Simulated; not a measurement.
Theory: DFT PBE, scalar-relativistic, plane waves, PAW. All cells share a 420 eV cutoff and Γ-centred k meshes spaced at most about 0.3 Å⁻¹ (about 0.25 or finer for metals, 2π included). Spin is collinear in cells that carry moments; the others ran without spin or lost their moments.

These are static total energies at zero pressure.

Two relaxed structures of TiSnTe3:

A. (no moments)

```xyz
5
Lattice="5.3766 0.0000 0.0000 0.0000 5.3766 0.0000 0.0000 0.0000 5.3766" Properties=species:S:1:pos:R:3 pbc="T T T"
Ti    2.6883    2.6883    2.6883
Sn    0.0000    0.0000    0.0000
Te    2.6883    2.6883    0.0000
Te    0.0000    2.6883    2.6883
Te    2.6883    0.0000    2.6883
```

B. (parallel moments up to 1.3 μB)

```xyz
5
Lattice="5.5218 0.0000 0.0000 0.0000 5.5218 0.0000 0.0000 0.0000 6.7499" Properties=species:S:1:pos:R:3 pbc="T T T"
Ti    2.7609    2.7609    4.3519
Sn    0.0000    0.0000    5.9069
Te    0.0000    2.7609    4.5471
Te    2.7609    0.0000    4.5471
Te    0.0000    0.0000    1.8722
```

Task: Which would you expect to be lower, and how large is the difference?

Result: A is lower, by 202 meV/atom. A has the cubic perovskite type, space group Pm-3m (No. 221), 31.1 Å³/atom and no gap on its mesh; B has space group P4mm (No. 99), 41.2 Å³/atom and no gap. Counting Te atoms around Sn and Ti (those within 1.25 times the shortest such distance or 1.15 times the sum of covalent radii, 1.27 where that leaves under three; a plus sign parts nearer from farther groups; the shortest distance is added where it exceeds 1.18 times the sum of covalent radii), A has Ti 6, Sn 12 from 3.8 Å and B has Ti 4, Sn 1+4. Their magnetic states differ too. Both come from invented guesses.

Weakly bound directions are ill-defined at this level, which has no dispersion term (P4mm), and this can change margins and order among such cells. Spin–orbit coupling, which can matter for Te, is left out. The magnetic state reached may not be the lowest. Cells relaxed within their symmetry can be saddle points. Some structure types and database cells were kept out of the candidates from the start, so a known form may be missing.
